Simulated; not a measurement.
Input, command and steps of a relaxation.

```yaml
crystal:
  lattice:
    - [6.60996352, 0.0, 0.0]
    - [0.0, 6.60996352, 0.0]
    - [0.0, 0.0, 6.60996352]
  atoms:
    - { symbol: Al, position: [0.5036357274, 0.9982699868, 0.9970941423] }
    - { symbol: Al, position: [0.9970579018, 0.5029883867, 0.5035427225] }
    - { symbol: Al, position: [0.7481547159, 0.7471240049, 0.2472679359] }
    - { symbol: Al, position: [0.7519259675, 0.2520940278, 0.7561245502] }
    - { symbol: Ti, position: [0.9992907704, 0.5028713674, 0.9971485732] }
    - { symbol: Ti, position: [0.2538309253, 0.2503211547, 0.2490986641] }
    - { symbol: Ti, position: [0.4967742517, 0.4988997752, 0.9963708398] }
    - { symbol: Ti, position: [0.7506061926, 0.2477409625, 0.2452651884] }
    - { symbol: Mo, position: [0.0001764907, 0.9974462952, 0.9975763387] }
    - { symbol: Mo, position: [0.9978207708, 0.9973294931, 0.5039459775] }
    - { symbol: Mo, position: [0.2508087249, 0.7472457249, 0.2500962928] }
    - { symbol: Mo, position: [0.250831473, 0.2490258212, 0.755084198] }
    - { symbol: Hf, position: [0.4987066844, 0.0013702023, 0.5003977454] }
    - { symbol: Hf, position: [0.4939415379, 0.4979859758, 0.4932093766] }
    - { symbol: Hf, position: [0.2504822731, 0.7477209168, 0.7519184636] }
    - { symbol: Hf, position: [0.7526255538, 0.7542103459, 0.7471041554] }
  symmetry: { detect: false }
basis:
  ecutwfc: 420
kpoints:
  mp_grid: { grid: [2, 2, 2], shift: [0.5, 0.5, 0.5] }
hamiltonian:
  xc: pbesol
scf:
  occupations: { method: gaussian, width: 0.1 }
  lower_state_search: "off"
output:
  forces: true
  stress: true
  eigenvalues: true
relax:
  adjacent_minimum: "off"
  f_tol: 0.04
  max_steps: 50
  cell: { stress_tol: 0.3 }
```

```bash
dft run input.yaml --threads 4 --pin off --max-ram 9216MiB --backend cpu --events-out ev --progress --plain --runs-dir out
```

Method: DFT PBEsol, scalar-relativistic, plane waves, PAW.

Of 8 frames 8 are shown, positions in Å and forces in eV/Å; the SCF threshold varies from step to step. Steps run on the plane waves of an earlier cell, with a Pulay correction in the pressure. The basis is chosen afresh for the last frame, the zero of the energies, and can be on the way; energy and pressure step there, also at an unchanged geometry.

```xyz
16
Lattice="6.6100 0.0000 0.0000 0.0000 6.6100 0.0000 0.0000 0.0000 6.6100" Properties=species:S:1:pos:R:3:forces:R:3 pbc="T T T" step=1 free_energy_over_end_meV_per_atom=121.07 pressure_GPa=-8.39
Al    3.3290    6.5985    6.5908   -0.5910    0.3970    0.5000
Al    6.5905    3.3247    3.3284    0.5490   -0.5960   -0.5200
Al    4.9453    4.9385    1.6344    0.6090    0.3130   -0.3080
Al    4.9702    1.6663    4.9980    0.4630   -0.2380    0.1170
Ti    6.6053    3.3240    6.5911    0.7080   -0.6170    0.4790
Ti    1.6778    1.6546    1.6465   -1.1470   -0.8730   -0.3460
Ti    3.2837    3.2977    6.5860   -0.6500   -0.3750    0.6080
Ti    4.9615    1.6376    1.6212    1.3060   -0.8210   -0.3110
Mo    0.0012    6.5931    6.5939    0.6760    0.4250    0.6080
Mo    6.5956    6.5923    3.3311    0.7680    0.3900   -0.5890
Mo    1.6578    4.9393    1.6531   -0.7770    0.5110   -0.4770
Mo    1.6580    1.6461    4.9911   -0.9290   -0.3000    0.1130
Hf    3.2964    0.0091    3.3076   -0.6380    0.6400   -0.5380
Hf    3.2649    3.2917    3.2601   -0.2710   -0.5570   -0.2520
Hf    1.6557    4.9424    4.9702   -1.1240    1.0600    0.3990
Hf    4.9748    4.9853    4.9383    1.0480    0.6400    0.5160
16
Lattice="6.3807 -0.0043 -0.0034 -0.0043 6.3638 -0.0117 -0.0034 -0.0117 6.3758" Properties=species:S:1:pos:R:3:forces:R:3 pbc="T T T" step=2 free_energy_over_end_meV_per_atom=37.92 pressure_GPa=8.64
Al    3.1330    6.3900    6.4035    0.2260    0.1630    0.0460
Al    6.4265    3.1206    3.1361   -0.1530   -0.0190   -0.1450
Al    4.8443    4.7843    1.5308   -0.0140   -0.1540    0.0790
Al    4.8503    1.5602    4.8297    0.0090    0.1270   -0.0360
Ti    6.4568    3.1083    6.4081    0.1510    0.2320    0.2010
Ti    1.4700    1.4829    1.5453   -0.3880   -0.0640    0.0800
Ti    3.0812    3.1138    6.4186   -0.2140    0.0710   -0.0880
Ti    4.9459    1.4741    1.5263   -0.4270   -0.1290    0.1060
Mo    0.0746    6.3899    6.4254   -0.1410    0.1500   -0.1690
Mo    6.4539    6.3876    3.1208   -0.6320    0.4490   -0.0350
Mo    1.5064    4.8115    1.5323    0.4000   -0.6730    0.1340
Mo    1.4848    1.5396    4.8189    0.6470    0.7140    0.0800
Hf    3.1071    0.0749    3.1248    0.8760   -0.2370    0.3120
Hf    3.1076    3.0955    3.1017    0.1120    0.4480    0.2300
Hf    1.4638    4.8731    4.8297    0.7790   -0.7480   -0.5100
Hf    4.9267    4.8666    4.8148   -1.2330   -0.3270   -0.2850
16
Lattice="6.5734 -0.0024 -0.0010 -0.0024 6.4812 -0.0081 -0.0010 -0.0081 6.4495" Properties=species:S:1:pos:R:3:forces:R:3 pbc="T T T" step=3 free_energy_over_end_meV_per_atom=4.22 pressure_GPa=-1.29
Al    3.2221    6.5338    6.4900   -0.1670    0.0000   -0.0910
Al    6.6066    3.1731    3.1520   -0.0250    0.0190    0.0040
Al    5.0151    4.8734    1.5330   -0.0150    0.0380    0.1050
Al    5.0180    1.6296    4.9164   -0.0140   -0.0120   -0.0150
Ti    6.6857    3.1945    6.5026    0.2880    0.0620    0.1250
Ti    1.4990    1.4892    1.5910   -0.5690   -0.3130   -0.0760
Ti    3.1174    3.1618    6.5362   -0.0680    0.0190   -0.1580
Ti    5.0881    1.4771    1.5265    0.2120   -0.1570   -0.0580
Mo    0.0870    6.4906    6.4508    0.1810    0.1110    0.2480
Mo    6.6044    6.5179    3.1972    0.1380    0.2800   -0.2150
Mo    1.5717    4.8955    1.5832   -0.0640   -0.1100   -0.2020
Mo    1.5725    1.6164    4.8668   -0.0820    0.0090    0.2110
Hf    3.2562    0.0879    3.1752    0.0660   -0.1180    0.1070
Hf    3.2065    3.1657    3.1235    0.0260    0.1090    0.0930
Hf    1.5504    4.9284    4.8385    0.1470    0.0580   -0.0440
Hf    5.0068    4.9458    4.8737   -0.0530    0.0050   -0.0320
16
Lattice="6.5939 0.0068 0.0050 0.0068 6.4497 -0.0083 0.0050 -0.0083 6.4114" Properties=species:S:1:pos:R:3:forces:R:3 pbc="T T T" step=4 free_energy_over_end_meV_per_atom=0.61 pressure_GPa=0.02
Al    3.2270    6.5121    6.4501   -0.0560    0.0020   -0.0610
Al    6.6283    3.1674    3.1374   -0.0470    0.0390    0.0330
Al    5.0374    4.8636    1.5409   -0.0360   -0.0170    0.0320
Al    5.0510    1.6355    4.9050   -0.0070    0.0100   -0.0200
Ti    6.7467    3.2074    6.4846    0.0530    0.0000    0.0230
Ti    1.4659    1.4583    1.5835   -0.1850   -0.0300   -0.0050
Ti    3.1217    3.1444    6.4890    0.0260   -0.0410   -0.0590
Ti    5.1262    1.4584    1.5061    0.0070   -0.0310    0.0060
Mo    0.1170    6.4446    6.4135    0.0510    0.1250    0.1290
Mo    6.6417    6.5118    3.1801   -0.0200    0.1350   -0.0530
Mo    1.5887    4.8674    1.5719    0.0130   -0.1160   -0.1200
Mo    1.5726    1.6190    4.8517    0.0060   -0.0470    0.0470
Hf    3.2778    0.0940    3.1668    0.0390    0.0330    0.0200
Hf    3.2230    3.1492    3.1104    0.0410    0.0310   -0.0050
Hf    1.5851    4.9127    4.7889    0.0320   -0.0750    0.0320
Hf    5.0237    4.9328    4.8479    0.0820   -0.0160   -0.0010
16
Lattice="6.5888 0.0028 -0.0042 0.0028 6.4504 -0.0034 -0.0042 -0.0034 6.4200" Properties=species:S:1:pos:R:3:forces:R:3 pbc="T T T" step=5 free_energy_over_end_meV_per_atom=0.00 pressure_GPa=-0.06
Al    3.1929    6.5197    6.4519    0.0090    0.0150   -0.0120
Al    6.6004    3.1745    3.1377   -0.0160    0.0210   -0.0160
Al    5.0241    4.8706    1.5414   -0.0440   -0.0080   -0.0260
Al    5.0465    1.6385    4.9096   -0.0170   -0.0030   -0.0260
Ti    6.7348    3.2077    6.4954   -0.0050    0.0700    0.0100
Ti    1.4393    1.4624    1.5940    0.0410   -0.0170   -0.0080
Ti    3.1165    3.1197    6.4781   -0.0280    0.0520    0.0210
Ti    5.1108    1.4511    1.5026    0.0220   -0.0420   -0.0120
Mo    0.1169    6.4566    6.4413    0.0160   -0.0360   -0.0280
Mo    6.6266    6.5248    3.1793   -0.0100    0.0640    0.0740
Mo    1.5892    4.8509    1.5608    0.0470    0.0160   -0.0190
Mo    1.5580    1.6223    4.8554    0.0170   -0.0790   -0.0090
Hf    3.2713    0.0986    3.1719   -0.0010   -0.0160   -0.0010
Hf    3.2263    3.1548    3.1024   -0.0170   -0.0160    0.0540
Hf    1.5800    4.9022    4.7951    0.0180   -0.0100    0.0070
Hf    5.0264    4.9426    4.8584   -0.0320   -0.0110   -0.0090
16
Lattice="6.5886 0.0011 -0.0055 0.0011 6.4500 -0.0058 -0.0055 -0.0058 6.4173" Properties=species:S:1:pos:R:3:forces:R:3 pbc="T T T" step=6 free_energy_over_end_meV_per_atom=-0.07 pressure_GPa=0.02
Al    3.1938    6.5208    6.4331    0.0020   -0.0240    0.0210
Al    6.5971    3.1740    3.1202   -0.0030   -0.0140    0.0190
Al    5.0079    4.8695    1.5373   -0.0110    0.0170   -0.0110
Al    5.0484    1.6415    4.9095   -0.0080    0.0050    0.0060
Ti    6.7337    3.2176    6.5052    0.0050   -0.0320   -0.0090
Ti    1.4444    1.4541    1.5869   -0.0150    0.0410    0.0410
Ti    3.1086    3.1272    6.4798    0.0190   -0.0540   -0.0270
Ti    5.1127    1.4406    1.4930   -0.0040    0.0210    0.0220
Mo    0.1149    6.4442    6.4343    0.0110    0.0290   -0.0030
Mo    6.6216    6.5359    3.1846    0.0090   -0.0410   -0.0490
Mo    1.6027    4.8545    1.5610   -0.0400   -0.0430   -0.0120
Mo    1.5504    1.6115    4.8535    0.0000    0.0240   -0.0320
Hf    3.2729    0.0939    3.1712    0.0100    0.0170    0.0050
Hf    3.2224    3.1426    3.1101    0.0070    0.0130   -0.0340
Hf    1.5768    4.8958    4.7871    0.0160   -0.0060    0.0260
Hf    5.0216    4.9304    4.8483    0.0000    0.0460    0.0370
16
Lattice="6.5834 0.0000 -0.0069 0.0000 6.4530 -0.0055 -0.0069 -0.0055 6.4198" Properties=species:S:1:pos:R:3:forces:R:3 pbc="T T T" step=7 free_energy_over_end_meV_per_atom=-0.19 pressure_GPa=-0.01
Al    3.1838    6.5228    6.4438    0.0020    0.0090   -0.0080
Al    6.5849    3.1781    3.1245    0.0030    0.0010    0.0110
Al    5.0010    4.8748    1.5319    0.0040    0.0050   -0.0120
Al    5.0406    1.6386    4.9091    0.0010    0.0000    0.0000
Ti    6.7246    3.2145    6.5023   -0.0070    0.0000   -0.0010
Ti    1.4399    1.4622    1.5950   -0.0010   -0.0130   -0.0070
Ti    3.1067    3.1182    6.4779    0.0070   -0.0010   -0.0010
Ti    5.1091    1.4389    1.4948   -0.0040    0.0050   -0.0050
Mo    0.1190    6.4524    6.4371   -0.0020   -0.0140    0.0010
Mo    6.6168    6.5313    3.1813    0.0130    0.0020    0.0060
Mo    1.5965    4.8513    1.5590    0.0050    0.0040   -0.0120
Mo    1.5510    1.6140    4.8504    0.0000   -0.0110    0.0070
Hf    3.2698    0.0941    3.1707   -0.0050    0.0050    0.0070
Hf    3.2218    3.1477    3.1053    0.0050    0.0000    0.0130
Hf    1.5788    4.8960    4.7929   -0.0100    0.0030   -0.0140
Hf    5.0159    4.9399    4.8547   -0.0130    0.0050    0.0130
16
Lattice="6.5834 0.0000 -0.0069 0.0000 6.4530 -0.0055 -0.0069 -0.0055 6.4198" Properties=species:S:1:pos:R:3:forces:R:3 pbc="T T T" step=8 free_energy_over_end_meV_per_atom=0.00 pressure_GPa=-0.01
Al    3.1838    6.5228    6.4438    0.0020    0.0090   -0.0080
Al    6.5849    3.1781    3.1245    0.0030    0.0010    0.0110
Al    5.0010    4.8748    1.5319    0.0040    0.0050   -0.0120
Al    5.0406    1.6386    4.9091    0.0010    0.0000    0.0000
Ti    6.7246    3.2145    6.5023   -0.0070    0.0000   -0.0010
Ti    1.4399    1.4622    1.5950   -0.0010   -0.0130   -0.0070
Ti    3.1067    3.1182    6.4779    0.0070   -0.0010   -0.0010
Ti    5.1091    1.4389    1.4948   -0.0040    0.0050   -0.0050
Mo    0.1190    6.4524    6.4371   -0.0020   -0.0140    0.0010
Mo    6.6168    6.5313    3.1813    0.0130    0.0020    0.0060
Mo    1.5965    4.8513    1.5590    0.0050    0.0040   -0.0120
Mo    1.5510    1.6140    4.8504    0.0000   -0.0110    0.0070
Hf    3.2698    0.0941    3.1707   -0.0040    0.0050    0.0070
Hf    3.2218    3.1477    3.1053    0.0050    0.0000    0.0130
Hf    1.5788    4.8960    4.7929   -0.0100    0.0030   -0.0140
Hf    5.0159    4.9399    4.8547   -0.0130    0.0050    0.0130
```

It took 68 s on 4 threads of Arm Neoverse V1, on a shared host, peak memory 1.1 GiB.

The k mesh is coarse. Spin–orbit coupling is left out, which can shift energies with elements as heavy as these.